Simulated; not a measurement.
P started on a Ge site in diamond Ge, 128 atoms, charge −1

All numbers come from an electronic-structure code (PAW, plane waves, no spin–orbit coupling) at the single k point (¼, ¼, ¼) without its symmetry partners. The atoms were relaxed with PBEsol in a fixed cell; other functionals are single points on those atoms unless said otherwise. The valence top and gap of the host come from its small cell on a dense mesh, with the band extrema sought between the mesh points, lined up by the mean potential, PBEsol gap 0.00 eV, r²SCAN gap 0.35 eV. The charge correction uses an assumed dielectric constant of 16.0.

Cell: a = 16.053 Å, b = 16.053 Å, c = 16.053 Å, α = 60.00°, β = 60.00°, γ = 60.00°.

Nearest atoms after relaxation, from the placed atom (for vacancies from the middle of the vacant sites): Ge at 2.42 Å, Ge at 2.42 Å, Ge at 2.42 Å, Ge at 2.44 Å.

Chemical potentials μ are those of reference phases of the elements at zero temperature by the same functional (the usual solids, diamond for C, grey Sn, and the molecules H2, N2, O2, F2, Cl2, Br2 and S8).

| functional | E(defect) − E(host) − Σ nμ + q·E_VBM (eV) | monopole (eV) | alignment (eV) | formation energy at E_F = VBM (eV) | moment (μB) | wall time, shared host |
| --- | --- | --- | --- | --- | --- | --- |
| PBEsol | 0.26 | 0.09 | -0.03 | 0.32 | 0.0 | 16 s on NVIDIA GB200 (relaxation) |

**Question.** Estimate the formation energy and moment that r²SCAN gives on these atoms.

**Answer.** 0.88 eV at E_F = VBM (0.82 eV before the monopole term 0.09 eV and the alignment -0.03 eV), moment 0.0 μB.

r²SCAN one-electron levels near the gap (the ten most localised at most), from the host's valence top, not corrected for the charge's images:

| level (eV) | spin | filling | atoms sharing it | element of the atom with most weight |
| --- | --- | --- | --- | --- |
| -0.20 | up | 1.00 | 125.8 | spread |
| -0.20 | down | 1.00 | 125.8 | spread |
| -0.19 | up | 1.00 | 125.8 | spread |
| -0.19 | down | 1.00 | 125.8 | spread |
| 0.32 | up | 1.00 | 90.9 | spread |
| 0.32 | down | 1.00 | 90.9 | spread |
| 0.58 | up | 0.00 | 108.2 | spread |
| 0.58 | down | 0.00 | 108.2 | spread |

The charge may sit partly in a band of the host, at the cell's one k point and not at the band edge; then the formation energy is too high and the charge correction doesn't apply as it stands.

One k point and a cell of this size can leave errors of several tenths of an eV in such numbers.
